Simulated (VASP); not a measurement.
Write the native input for VASP 6.6.1 that does the following.

| Property | Result |
| --- | --- |
| Task | single point |
| Functional | PBE |
| Potentials or basis | VASP PAW PBE potentials, release 64 (Sn_d, S) |
| Cutoff | 520 eV |
| k mesh | 2 × 2 × 1 |
| Occupations | gaussian, width 0.02 eV |
| Spin | no spin polarisation |
| Dipole correction | no |
| Further INCAR settings | ALGO = Fast; EDIFF = 1e-06; NBANDS = 71 |

The structure of Sn5S8 lies in POSCAR:

```
Sn5S8
1.0
    7.4000000000      0.0000000000      0.0000000000
   -3.7000000000      6.4085880000      0.0000000000
    0.0000000000      0.0000000000     14.9000000000
Sn S
5 8
Direct
   -0.0088748484     -0.0058278048      0.1520485235
   -0.0089263218      0.5004311402      0.1647603356
    0.4871710073     -0.0220736612      0.1533880537
    0.4932178461      0.4966927192      0.1653435570
    0.1171795653      0.2508902117      0.3783921477
    0.3195519900      0.1565872233      0.2670862416
    0.1620111327      0.3375657789      0.0629724161
    0.3123995382      0.6472063737      0.2729283221
    0.1574451526      0.8212330080      0.0581330201
    0.8263605914      0.1652963180      0.2658514094
    0.6566208222      0.3225229957      0.0669373826
    0.8304548041      0.6787623108      0.2643583221
    0.6536937439      0.8191250553      0.0566593289
```

The cell was built by a generator and needn't be a form met in nature.

These files were run (other wordings do the same):

INCAR

```
SYSTEM = Sn5S8
PREC = Accurate
ENCUT = 520
EDIFF = 1E-6
ISMEAR = 0
SIGMA = 0.02
LREAL = .FALSE.
LASPH = .TRUE.
NELM = 100
ALGO = Fast
ISIF = 2
LWAVE = .FALSE.
LCHARG = .TRUE.
GGA = PE
LELF = .TRUE.
LVHAR = .TRUE.
NBANDS = 71
```

KPOINTS

```
Automatic mesh
0
G
  2 2 1
  0 0 0
```

Potentials or basis: VASP PAW PBE potentials, release 64 (Sn_d, S).

Launch:

```console
$ cat potpaw_PBE.64/Sn_d/POTCAR potpaw_PBE.64/S/POTCAR > POTCAR
$ mpirun -np 1 vasp_std > vasp.out
```

Results of the run:

```yaml
Largest_force: 0.519 eV/Å
Band_gap_on_the_k_mesh: none (metal or under the smearing width)
```

Caveat: the k mesh is coarse (spacing up to 0.49 Å⁻¹), so the values aren't converged.

Wall time 8.2 min on 1 thread of Intel(R) Xeon(R) Platinum 8488C (Sapphire Rapids), on a shared host, peak memory 0.75 GiB.
